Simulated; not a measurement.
## Equation of state of lithium, fcc

These are results of DFT, LDA (PW92), plane waves (420 eV) with PAW, scalar-relativistic, not measurements. The PAW files were generated under PBE, with cores re-solved for the functional.

The cell is scaled uniformly from the relaxed one, with fractional coordinates and shape fixed. Energies are extrapolated to zero smearing, pressures are those at the given smearing. Magnetic state: spin not included.

```json
{"V (Å³/atom)": "16.711", "E − E₀ (meV/atom)": "14.5", "P (GPa)": "2.33"}
{"V (Å³/atom)": "17.471", "E − E₀ (meV/atom)": "5.8", "P (GPa)": "1.40"}
{"V (Å³/atom)": "18.230", "E − E₀ (meV/atom)": "1.2", "P (GPa)": "0.62"}
{"V (Å³/atom)": "18.990", "E − E₀ (meV/atom)": "0.0", "P (GPa)": "-0.03"}
{"V (Å³/atom)": "19.749", "E − E₀ (meV/atom)": "1.6", "P (GPa)": "-0.58"}
{"V (Å³/atom)": "20.509", "E − E₀ (meV/atom)": "5.6", "P (GPa)": "-1.04"}
{"V (Å³/atom)": "21.269", "E − E₀ (meV/atom)": "11.5", "P (GPa)": "-1.42"}
```

Question: Fit a third-order Birch-Murnaghan equation.

Answer: V₀ = 18.92 Å³/atom, B₀ = 15.1 GPa, B₀′ = 3.4.

Run times: 7 timed runs behind this needed 0.26 to 0.43 s of wall time each (median 0.31 s), on 2 threads (processor not recorded). The program was a development build.
